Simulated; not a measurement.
ScF3: rattling a relaxed structure

The structure comes from a generated guess, relaxed at this level; another structure or a mixture of phases may lie lower.

Computed with DFT PBE, scalar-relativistic, plane waves, PAW. Settings: cutoff 420 eV, Γ-centred mesh 6×6×4 on the computed 16-atom cell, Gaussian smearing of 0.02 eV; no spin polarisation.

The cell below (16 atoms, space group P6_3/mmc (No. 194)) is relaxed within its symmetry.

```
Sc F
1.0
     5.60299    0.00000    0.00000
    -2.80149    4.85233    0.00000
     0.00000    0.00000    9.87375
Sc F
4 12
Cartesian
  0.0000 0.0000 4.9369
  0.0000 0.0000 0.0000
  2.8015 1.6174 2.4684
  0.0000 3.2349 7.4053
  2.8015 3.1952 3.7625
  4.1679 0.8285 3.7625
  1.4351 0.8285 3.7625
  1.3664 4.0238 6.1113
  -1.3664 4.0238 6.1113
  0.0000 1.6571 6.1113
  2.8015 3.1952 1.1744
  4.1679 0.8285 1.1744
  1.4351 0.8285 1.1744
  1.3664 4.0238 8.6993
  -1.3664 4.0238 8.6993
  0.0000 1.6571 8.6993
```

For the test it was strained at random (σ = 1.5 % a component), the atoms were moved at random (σ = 0.10 Å), and all was relaxed again on a coarse 3×3×2 mesh (in the run’s order of axes) with 0.10 eV smearing, with no symmetry imposed.

Q: Does it come back?

A: It doesn't return. The energy falls by 21 meV/atom on that mesh, the volume changes by -10.7 %, and the end has space group P-31c (No. 163) at a loose tolerance. Relaxed again on a 6×6×4 mesh with 0.02 eV smearing, the new structure lies 21 meV/atom below the first (mesh in the axes of the run's cell; the cell below is made exact in the group named). Space group P-31c (No. 163), trigonal, a = 5.345 Å, c = 9.685 Å. Sc on a site of symmetry -3 is surrounded by 6 F at 2.04 Å; around Sc on a site of symmetry 32 lie 6 F at 2.04 Å; F is surrounded by 2 Sc at 2.04 Å.

Space group P-31c (No. 163). a = 5.345 Å, b = 5.345 Å, c = 9.685 Å, α = 90.00°, β = 90.00°, γ = 120.00°
```
atom  site  symmetry       x       y       z
  Sc    2b      -3.. 0.0000  0.0000  0.5000
  Sc    2d       3.2  0.6667  0.3333  0.2500
   F   12i         1  0.9352  0.6630  0.3773
```

Wall-clock times with 16 atoms in the input, where recorded: PBE single point, 2.3 s; PBE cell relaxation (3 runs), 17 to 68 s each. They ran on 4 threads of Arm Neoverse V1. Launch command: `dft run input.yaml --threads 4 --pin off --max-ram 8192MiB --backend cpu --events-out ev --progress --plain --runs-dir out`. Each time covers all that its run computed. The hosts were shared, so the times are rough. The program was a development build.
